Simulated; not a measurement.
Structure relaxation of Sr₃Pt

Method: DFT PBE, scalar-relativistic, plane waves, PAW. Cutoff 420 eV, Γ-centred k mesh, Gaussian smearing, no spin polarisation in the final step.

The start puts Sr₃Pt on the A15 structure type (Pm-3n, No. 223), with Pt in place of Si, Sr in place of Cr, at a guessed volume.

```
Sr Pt
1.0
     6.16360    0.00000    0.00000
     0.00000    6.16360    0.00000
     0.00000    0.00000    6.16360
Sr Pt
6 2
Direct
  0.00000 0.50000 0.25000
  0.00000 0.50000 0.75000
  0.25000 0.00000 0.50000
  0.75000 0.00000 0.50000
  0.50000 0.75000 0.00000
  0.50000 0.25000 0.00000
  0.00000 0.00000 0.00000
  0.50000 0.50000 0.50000
```

Cell and atoms relax at zero pressure; the relaxation can't lower the symmetry of the start. After a coarse first stage the cell is made exact in the group found at 0.06 Å.

Formation energies are uncorrected and refer to the elements' standard structures at the same level.

Question: Describe the relaxed structure.

Answer: It keeps Pm-3n (No. 223). The result has the A15 structure. Conventional cell: a = 6.516 Å. Around Sr lie 2 Sr at 3.26 Å, 4 Pt at 3.64 Å and 8 Sr at 3.99 Å; around Pt lie 12 Sr at 3.64 Å.

Space group Pm-3n (No. 223). a = 6.516 Å, b = 6.516 Å, c = 6.516 Å, α = 90.00°, β = 90.00°, γ = 90.00°
```json
{"atom": "Sr", "site": "6c", "symmetry": "-4m.2", "x": "0.0000", "y": "0.5000", "z": "0.2500"}
{"atom": "Pt", "site": "2a", "symmetry": "m-3.", "x": "0.0000", "y": "0.0000", "z": "0.0000"}
```

Question: What are its volume, energy, density and gap?

Answer: The volume per atom is 34.57 Å³, the density is 5.50 g/cm³ and the energy over the elements is -0.02 eV/atom. The gap on the 6×6×6 mesh is 0 eV (a metal).

The final run used a 6×6×6 mesh on its 8-atom cell and 0.10 eV smearing. The k mesh leaves about 4 meV/atom of noise in metals. Spin–orbit coupling is left out. A structure relaxed within its symmetry needn't be a true minimum. The steps took of the order of 2.5 core-minutes in all.